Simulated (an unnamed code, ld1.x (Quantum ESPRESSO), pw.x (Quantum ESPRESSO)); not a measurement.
**ruthenium: does the RRKJ potential hold in the solid?**

ld1.x (Quantum ESPRESSO) 7.5 input, shortened:

```
&input
   title='Ru', zed=44., rel=1, dft='PBE', iswitch=3,
   config='[Kr] 4d7 5s0 5p1'
 /
 &inputp
   pseudotype=2, tm=.false., rho0=0.02, lloc=0,
   nlcc=.false.
 /
3
5P  2  1   1.00   0.00  3.25  3.25  0.0
4D  3  2   7.00   0.00  1.45  1.45  0.0
5S  1  0   0.00   0.00  2.65  2.65  0.0
 &test
   configts(1)='4d7 5s0 5p1'
 /
```

Atomic tests: cutoffs needed: 50 Ry and 90 Ry (the cutoffs (Ry, on a coarse ladder) from which the occupation-weighted sum of valence levels, in a spherical-Bessel basis at the reference potential, stays within 10 and 1 mRy of its value at 400 Ry); ghost test: no extra level below or beside the all-electron valence levels (p, d, s, f tested) (spherical-Bessel basis up to 400 Ry, 20 bohr box); largest excitation error: -114 meV (all-electron minus pseudo) for 4d6 5s1 5p1, out of 7 test configurations.

Crystal test: fcc Ru in pw.x 7.5, no spin, 15³ k-points, Fermi–Dirac smearing 0.01 Ry, cutoffs 110/440 Ry. The reference is all-electron LAPW (unnamed code) with the same functional, mesh and smearing; V0 and B0 come from Birch–Murnaghan fits to the pressures at five volumes. Errors are pseudo minus all-electron; Δ is the rms difference of the E(V) curves that follow from these fits, minima aligned, over ±6 % about the mean V0. Mesh and smearing are coarse, so the numbers serve the comparison and aren't converged zero-temperature values; the lattice is a test structure that the element need not adopt.

All-electron: a0 = 3.812 Å (V0 = 13.85 Å³/atom), B0 = 303.1 GPa.

Q: How far does the potential miss the all-electron equation of state?

A: mean pressure error (GPa): +15.78. The pressure does not cross zero within the volumes sampled, so no fit is given. The largest radius (3.25 bohr) exceeds half the bond length (2.54 bohr), so the spheres overlap, which is one possible source of error among others. This is a poor potential for the solid.

| V (Å³/atom) | P all-electron (GPa) | P pseudo (GPa) |
| --- | --- | --- |
| 13.123 | 18.67 | 37.54 |
| 13.469 | 9.10 | 26.24 |
| 13.814 | 0.83 | 16.43 |
| 14.159 | -6.32 | 7.92 |
| 14.505 | -12.49 | 0.54 |

Q: At the middle volume, how do free energy and pressure move when the wave cutoff is lowered (ecutrho kept at four times it)?

A:

```csv
cutoff (Ry),shift of F (meV/atom),shift of P (GPa)
50,+58.6,-3.62
66,+32.9,-0.68
88,+2.0,-0.22
```

Input at the middle volume:

```
&control
  calculation='scf', prefix='x', pseudo_dir='./', outdir='./tmp', tstress=.true., disk_io='low'
/
&system
  ibrav=0, nat=1, ntyp=1, ecutwfc=110, ecutrho=440, nbnd=11,
  occupations='smearing', smearing='fd', degauss=0.01
/
&electrons
  conv_thr=1e-09, mixing_beta=0.4, electron_maxstep=70
/
ATOMIC_SPECIES
Ru 1.0 Ru.UPF
CELL_PARAMETERS angstrom
  0.00000000 1.90442183 1.90442183
  1.90442183 0.00000000 1.90442183
  1.90442183 1.90442183 0.00000000
ATOMIC_POSITIONS crystal
Ru 0.0000 0.0000 0.0000
K_POINTS automatic
15 15 15 0 0 0
```

```bash
pw.x < Ru.scf.in > Ru.scf.out
```

Lines of the output:

```
Message from routine setup:
     using ibrav=0 with symmetry is DISCOURAGED, use correct ibrav instead
     lattice parameter (alat)  =       5.0895  a.u.
     unit-cell volume          =      93.2215 (a.u.)^3
     number of electrons       =         8.00
     number of Kohn-Sham states=           11
     kinetic-energy cutoff     =     110.0000  Ry
     charge density cutoff     =     440.0000  Ry
     scf convergence threshold =      1.0E-09
     Exchange-correlation= PBE
     number of k points=   120  Fermi-Dirac smearing, width (Ry)=  0.0100
     iteration #  1     ecut=   110.00 Ry     beta= 0.40
     total energy              =     -32.93566198 Ry
     estimated scf accuracy    <       0.22930855 Ry
     iteration #  2     ecut=   110.00 Ry     beta= 0.40
     total energy              =     -32.94902125 Ry
     estimated scf accuracy    <       0.01535690 Ry
     iteration #  3     ecut=   110.00 Ry     beta= 0.40
     total energy              =     -32.95198180 Ry
     estimated scf accuracy    <       0.00012353 Ry
     iteration #  4     ecut=   110.00 Ry     beta= 0.40
     total energy              =     -32.95199743 Ry
     estimated scf accuracy    <       0.00006826 Ry
     iteration #  5     ecut=   110.00 Ry     beta= 0.40
     total energy              =     -32.95201248 Ry
     estimated scf accuracy    <       0.00001078 Ry
     iteration #  6     ecut=   110.00 Ry     beta= 0.40
     total energy              =     -32.95201522 Ry
     estimated scf accuracy    <       0.00000225 Ry
     iteration #  7     ecut=   110.00 Ry     beta= 0.40
     total energy              =     -32.95201564 Ry
     estimated scf accuracy    <          4.3E-09 Ry
     iteration #  8     ecut=   110.00 Ry     beta= 0.40
     total energy              =     -32.95201564 Ry
     estimated scf accuracy    <       0.00000003 Ry
     iteration #  9     ecut=   110.00 Ry     beta= 0.40
     the Fermi energy is    16.3839 ev
!    total energy              =     -32.95201564 Ry
     estimated scf accuracy    <          6.9E-11 Ry
     smearing contrib. (-TS)   =      -0.00467302 Ry
     The total energy is F=E-TS. E is the sum of the following terms:
     one-electron contribution =      12.52048897 Ry
     hartree contribution      =       2.07557252 Ry
     xc contribution           =      -6.77588949 Ry
     ewald contribution        =     -40.76751462 Ry
     convergence has been achieved in   9 iterations
          total   stress  (Ry/bohr**3)                   (kbar)     P=      164.35
```

The run at the middle volume (120 k-points, 9 iterations) took about 28 s on one core of a shared host (Neoverse-V2, 192 threads, 742 GiB, load 50).
